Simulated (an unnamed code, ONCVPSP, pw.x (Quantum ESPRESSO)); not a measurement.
## From atom to crystal: ONCV potential for W (Z = 74)

```
Element                 : tungsten
Generator               : ONCVPSP 4.0.1.1 (patched build)
Type                    : optimised norm-conserving Vanderbilt (ONCV)
Functional              : PBEsol
Relativity              : scalar-relativistic
Frozen core             : [Kr] 4d10 4f14
Valence charge          : 14
Reference configuration : 5s2 5p6 5d4 6s2
Partial waves           : 5s+6s: rc 1.90 bohr, ncon 4, nbas 8, qcut 5.1 1/bohr, 2 projectors; 5p: rc 2.05 bohr, ncon 4, nbas 7, qcut 6.3 1/bohr, 2 projectors, debl 3.6 Ha; 5d: rc 1.90 bohr, ncon 3, nbas 8, qcut 7.4 1/bohr, local
Local potential         : the d channel
Core correction         : none
```

Crystal test: bcc W in pw.x 7.5, no spin, 15³ k-points, Fermi–Dirac smearing 0.01 Ry, cutoffs 50/200 Ry. The reference is all-electron LAPW (unnamed code) with the same functional, mesh and smearing; V0 and B0 come from Birch–Murnaghan fits to the pressures at five volumes. Errors are pseudo minus all-electron; Δ is the rms difference of the E(V) curves that follow from these fits, minima aligned, over ±6 % about the mean V0. Mesh and smearing are coarse, so the numbers serve the comparison and aren't converged zero-temperature values; the lattice is a test structure that the element need not adopt.

```tsv
V (Å³/atom)	P all-electron (GPa)	P pseudo (GPa)
14.903	18.56	13.76
15.295	8.81	4.42
15.687	0.22	-3.82
16.079	-7.35	-11.06
16.471	-14.00	-17.43
```

All-electron: a0 = 3.155 Å (V0 = 15.70 Å³/atom), B0 = 321.1 GPa.

Pseudopotential: mean pressure error (GPa): -4.07; a0 (Å): 3.141; a0 error (%): -0.42; B0 error (%): +0.9; Δ (meV/atom): 14.0.

**Question.** At the middle volume, how do free energy and pressure move when the wave cutoff is lowered (ecutrho kept at four times it)?

**Answer.**

```
cutoff (Ry)  shift of F (meV/atom)  shift of P (GPa)
         22                +1110.4            -54.72
         30                  +77.5             -5.05
         40                   +4.4             -0.32
```

The run at the middle volume (120 k-points, 8 iterations) took about 8 s on one core of a shared host (Intel(R) Xeon(R) 6975P-C, 192 threads, 756 GiB, load 110).
